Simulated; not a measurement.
# SnF4: the cost of one run

Method: DFT PBE with spin–orbit coupling, plane waves, PAW.

3 further runs of the same task are left out: 3 set aside as unsound or not needed.

## (1) The starting structure

Symmetry: I4/mmm, No. 139, tetragonal system. Conventional cell: a = 4.103 Å, b = 4.103 Å, c = 7.726 Å, α = 90.00°, β = 90.00°, γ = 90.00°. Sn (site symmetry 4/mmm) has 6 F at 1.90 to 2.05 Å as nearest neighbours. F (site symmetry mmm) has 2 Sn at 2.05 Å as nearest neighbours. F (site symmetry 4mm) is surrounded by 1 Sn at 1.90 Å.

As a file:

```xyz
5
Lattice="-2.0515 2.0515 3.8631 2.0515 -2.0515 3.8631 2.0515 2.0515 -3.8631" Properties=species:S:1:pos:R:3 pbc="T T T"
Sn    0.0000    0.0000    0.0000
F     0.0000    2.0515    0.0000
F     2.0515    0.0000    0.0000
F     0.0000    0.0000    1.9020
F     0.0000    0.0000    5.8242
```

Origin of the cell: volume kept, shape and atoms relaxed. At PBE, without spin–orbit coupling, an earlier run found 4.03 GPa for this cell of 13.007 Å³/atom (10×10×10 mesh), gap on the mesh 3.28 eV. The cell is compressed at this level.

## (2) Spin-orbit coupling: topological invariants

Contents of input.yaml:

```yaml
crystal:
  lattice:
    - [-2.0515340454, 2.0515340454, 3.8631037681]
    - [2.0515340454, -2.0515340454, 3.8631037681]
    - [2.0515340454, 2.0515340454, -3.8631037681]
  atoms:
    - { symbol: Sn, position: [0.0, 0.0, 0.0] }
    - { symbol: F, position: [0.5, 0.0, 0.5] }
    - { symbol: F, position: [0.0, 0.5, 0.5] }
    - { symbol: F, position: [0.2461709475, 0.2461709475, 0.0] }
    - { symbol: F, position: [0.7538290525, 0.7538290525, 0.0] }
basis:
  ecutwfc: 420
  ecutrho_ratio: 4
kpoints:
  mp_grid: { grid: [6, 6, 6] }
hamiltonian:
  xc: pbe
scf:
  occupations: { method: gaussian, width: 0.05 }
output:
  forces: true
  stress: true
  eigenvalues: true
  populations: true
  topological_invariants: true
magnetization:
  noncollinear: true
  spin_orbit: true
```

The run is started by

```sh
$ dft run input.yaml --threads 8 --pin off --max-ram 15360MiB --backend cpu --events-out ev --progress --plain --runs-dir out
```

What time and memory should one allow on 8 threads of Arm Neoverse V1, shared host?

About 91 s, with a peak of 1 GiB.
